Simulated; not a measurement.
**SiMoAsH, a known structure type with other elements, at an estimated volume**

```
Mo H Si As
1.0
     3.98114    0.00000    0.00000
    -1.99057    3.44777    0.00000
     0.00000    0.00000    4.87778
Mo H Si As
1 1 1 1
Direct
  0.00000 0.00000 0.00000
  0.66670 0.33330 0.87590
  0.33330 0.66670 0.45550
  0.66670 0.33330 0.54230
```

Level: PBE, spin-orbit coupling; 420 eV; 5×5×4 Γ-centred mesh; gaussian occupations (width 0.0101 eV); the program, fixed geometry.

Magnetic state (reached from a saved solution, and it need not be the lowest): Mo1 along (0.00, 0.00, 1.00).

Question: Which atom feels the largest force, and which way?

Answer: The largest is on H2: 1.95 eV/Å, components (0.00, 0.00, 1.95). It makes 180° with the line to a nearest neighbour, As4 at 1.63 Å, pointing away from it.

Question: Give the spin moments.

Answer: Mo1 3.10 μB of spin moment in Bader basins; net size 3.16 μB a cell.

Question: Is there a gap?

Answer: It is a metal, with about 2.5 states/eV a cell as the mean within 0.25 eV of the Fermi level, mostly Mo d (56 %).

Question: Is it stable against the elements?

Answer: 1.28 eV an atom against the elements' usual phases (free molecules for gases, crystals otherwise, with no correction for O₂ or N₂), so at this geometry it isn't bound against them. Relaxing would lower it.

Question: Is the cell too large or too small?

Answer: The pressure is -1.8 GPa (compression positive), so with the atoms held at these fractions the cell would first shrink; the forces are large, so a full relaxation may end otherwise. The principal stresses -2.4, -2.4, -0.6 GPa differ, so its shape would change too.

Origin: a known structure type with other elements, at an estimated volume, so it need not be a known compound. Caveats: the k mesh is coarse if the cell is a metal; atoms or cell far from equilibrium; the SCF threshold is loose for a stress.

Run time: the run behind this (4 atoms in its input) needed 92 s of wall time on 2 threads (processor not recorded). The program was a development build.
